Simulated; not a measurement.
This BaHf2O4 structure is the end of a relaxation. The cell was found from a proposed guess, not taken from experiment.

Level of theory: DFT PBE, scalar-relativistic, plane waves, PAW. Cutoff 420 eV, Γ-centred mesh, Gaussian smearing, no spin polarisation.

```xyz
14
Lattice="0.0000 4.8207 4.8207 4.8207 0.0000 4.8207 4.8207 4.8207 0.0000" Properties=species:S:1:pos:R:3 pbc="T T T"
Ba    4.8207    4.8207    4.8207
Ba    7.2310    7.2310    7.2310
Hf    3.6155    1.2052    3.6155
Hf    3.6155    3.6155    1.2052
Hf    1.2052    1.2052    1.2052
Hf    1.2052    3.6155    3.6155
O     8.6632    5.7989    5.7989
O     5.7989    8.6632    5.7989
O     5.7989    5.7989    8.6632
O     3.3885    6.2528    6.2528
O     8.6632    8.6632    8.6632
O     6.2528    6.2528    3.3885
O     6.2528    3.3885    6.2528
O     3.3885    3.3885    3.3885
```

Formation energies are uncorrected and refer to the elements' standard structures at the same level (O₂ as a molecule).

(1) What space group does it have?

(2) How far does it lie from the elements in energy?

(3) Is it a metal?

Answers

(1) Fd-3m (No. 227), the spinel type. Conventional cell: a = 9.641 Å. Ba is surrounded by 4 O at 2.48 Å and 12 Hf at 4.00 Å; Hf has 6 O at 2.21 Å, 6 Hf at 3.41 Å, 2 O at 3.78 Å and 6 Ba at 4.00 Å; around O lie 3 Hf at 2.21 Å, 1 Ba at 2.48 Å and 3 O at 2.77 Å.

(2) −2.76 eV/atom.

(3) Yes, bands cross the Fermi level on the 6×6×6 mesh.

The last run used a 6×6×6 mesh for its 14-atom cell and Gaussian smearing of 0.10 eV. These runs have no spin–orbit coupling, which can matter for Hf. Symmetry constrained the relaxation, so the result can be a saddle point. Another cell of the same search, in Cmmm, lies 148 meV/atom lower, so this cell isn't the stable form at this level.

Run times: 3 of the runs behind this (PBE cell relaxation; inputs of 7 to 14 atoms) took 37 s to 4.9 min of wall time each, on one thread of Intel Xeon Platinum 8259CL (Skylake/Cascade Lake). Launch command: `dft run input.yaml --threads 1 --pin off --max-ram 2560MiB --backend cpu --events-out ev --progress --plain --runs-dir out`. The hosts were shared, and the program was a development build.
